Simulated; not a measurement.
**ZrN: rattling a relaxed structure**

The structure comes from a generated guess, relaxed at this level; another structure or a mixture of phases may lie lower.

The calculation used DFT PBE, scalar-relativistic, plane waves, PAW. Plane waves to 420 eV, a k mesh through Γ of 12×12×4 on the computed 8-atom cell and Gaussian smearing (0.10 eV); no spin polarisation.

The cell below (8 atoms, space group P6_3/mmc (No. 194)) is relaxed within its symmetry.

```cif
data_structure
_symmetry_space_group_name_H-M 'P 1'
_symmetry_Int_Tables_number 1
_cell_length_a 3.1720
_cell_length_b 3.1720
_cell_length_c 11.5367
_cell_angle_alpha 90.000
_cell_angle_beta 90.000
_cell_angle_gamma 120.000
_cell_volume 100.53
loop_
_atom_site_label
_atom_site_type_symbol
_atom_site_fract_x
_atom_site_fract_y
_atom_site_fract_z
_atom_site_occupancy
Zr1 Zr 0.00000 0.00000 0.25000 1
Zr2 Zr 0.00000 0.00000 0.75000 1
Zr3 Zr 0.00000 0.00000 0.50000 1
Zr4 Zr 0.00000 0.00000 0.00000 1
N1 N 0.33333 0.66667 0.37943 1
N2 N 0.66667 0.33333 0.62057 1
N3 N 0.66667 0.33333 0.87943 1
N4 N 0.33333 0.66667 0.12057 1
```

For the test it was strained at random (σ = 1.5 % a component), the atoms were moved at random (σ = 0.10 Å), and all was relaxed again on a coarse 6×6×2 mesh (in the run’s order of axes) with 0.20 eV smearing, with no symmetry imposed.

Question: Is the structure stable against such a distortion?

Answer: It returns, within 1 meV/atom of the unmoved cell on that mesh and with the same symmetry when read at 0.1 Å. No instability shows in this cell; modes of other wave vectors, which need another repeat, aren't tested.

Wall time of the runs with 8 atoms in the input, where recorded: PBE single point, 3.4 s; PBE cell relaxation (2 runs), 61 to 92 s each. They ran on one thread of Arm Neoverse V1. Launch command: `dft run input.yaml --threads 1 --pin off --max-ram 2560MiB --backend cpu --events-out ev --progress --plain --runs-dir out`. The times give a sense of scale, and aren't a controlled comparison. The hosts were shared, and the program was a development build.
